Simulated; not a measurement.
All numbers below come from DFT PBE, scalar-relativistic, plane waves, PAW. All cells share a 420 eV cutoff and Γ-centred k meshes spaced at most about 0.3 Å⁻¹ (about 0.25 or finer for metals, 2π included). No spin polarisation.

The zero of energy is the elements' standard structures at the same level; no fitted shifts are applied.

All energies are static (0 K, no zero-point motion). Only the structures computed here compete, so a lower one can exist. Spin–orbit coupling, which can matter for Hf and W, is left out.

A search for Hf3Si2W gave 4 distinct relaxed structures. Coordination counts Si atoms around Hf and W (those within 1.25 times the shortest such distance or 1.15 times the sum of covalent radii, 1.27 where that leaves under three; the shortest distance is added where it exceeds 1.18 times the sum of covalent radii). Cells relaxed within their symmetry can be saddle points.

Task: Which structure of Hf3Si2W came out lowest?

Result: The one with space group P-4m2 (No. 115), reached from: Zr2CuSb3 type (P-4m2). It has a = 3.831 Å, c = 7.372 Å, 18.0 Å³/atom, no gap on the mesh. Hf on a site of symmetry -4m2 is surrounded by 4 W at 2.71 Å, 4 Si at 2.73 Å, 4 Hf at 3.29 Å and 4 Hf at 3.83 Å; Hf on a site of symmetry 2mm is surrounded by 5 Si at 2.75–2.81 Å, 2 W at 3.29 Å, 6 Hf at 3.29–3.38 Å and 4 Hf at 3.83 Å; around Si lie 2 W at 2.73 Å and 7 Hf at 2.73–2.81 Å; W has 4 Hf at 2.71 Å, 4 Si at 2.73 Å and 4 Hf at 3.29 Å. Its energy over the elements is −0.57 eV/atom. A negative formation energy is needed for stability but isn't enough: competing phases decide. An observed structure of this formula, if there is one, may be missing.

```
Hf Si W
1.0
     3.83095    0.00000    0.00000
     0.00000    3.83095    0.00000
     0.00000    0.00000    7.37212
Hf Si W
3 2 1
Direct
  0.50000 0.50000 0.00000
  0.00000 0.50000 0.36304
  0.50000 0.00000 0.63696
  0.00000 0.50000 0.73642
  0.50000 0.00000 0.26358
  0.00000 0.00000 0.00000
```

Task: How much higher is the P6/mmm structure with 19.3 Å³/atom and coordination Hf 4, W 6 (reached from: YB2Ru3 type (P6/mmm))?

Result: 0.98 eV/atom. It has no gap on its mesh.

Task: How much higher is the R-3m structure with 20.1 Å³/atom and coordination Hf 6, W 6 from 3.3 Å (reached from: Zr2CoMo3 type (R-3m))?

Result: 1.15 eV/atom. It has no gap on its mesh.

Some candidate types were left out of the draw beforehand, so a known form may be missing.
